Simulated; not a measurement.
The elements of this relaxed trial crystal are hidden behind letters.

```
lattice vectors (Å)
   0.0000    3.6105    3.6105
   3.6105    0.0000    3.6105
   3.6105    3.6105    0.0000
fractional positions
X 0.5000 0.5000 0.5000
Z 0.5000 0.0000 0.0000
Z 0.0000 0.5000 0.5000
Z 0.0000 0.5000 0.0000
Z 0.5000 0.0000 0.5000
Z 0.0000 0.0000 0.5000
Z 0.5000 0.5000 0.0000
```

Theory: DFT PBE, scalar-relativistic, plane waves, PAW. Settings of the last relaxation (7-atom cell): 420 eV, 8×8×8 k points, Gaussian smearing of 0.10 eV, no spin polarisation.

```
Space group                              : Fm-3m (No. 225)
Conventional cell                        : a = 7.221 Å
Volume per atom                          : 13.45 Å³
Density                                  : 7.20 g/cm³
Energy over the elements                 : +0.01 eV/atom
Gap on the 8×8×8 mesh of the 7-atom cell : 0 eV (a metal)
```

Energies are uncorrected and count from the elements' standard states at the same level.

Problem. X is a p-block element of period 3 and Z is a d-block element of period 4. Which elements are they?

Solution. X = Al, Z = Cu, so the formula is AlCu6. Density times volume gives a mean mass of 7.20 × 13.45/1.6605 = 58.3 u per atom, and this set has 58.3 u. Among the elements that the hints allow, noble gases aside, only these give it. Around Al lie 12 Cu at 2.55 Å; Cu has 2 Al at 2.55 Å and 8 Cu at 2.55 Å.

Symmetry constrained the relaxation, so the result can be a saddle point. Another cell of the same search, in P6_3/m, lies 117 meV/atom lower, so this cell isn't the stable form at this level.

Cost: 3 of the runs behind this (PBE cell relaxation; inputs of 7 to 14 atoms) took 6.5 s to 2.2 min of wall time each, on one thread of Intel Xeon 6975P-C (Granite Rapids). Launch command: `dft run input.yaml --threads 1 --pin off --max-ram 2560MiB --backend cpu --events-out ev --progress --plain --runs-dir out`. The hosts were shared, so the times are rough. The program was a development build.
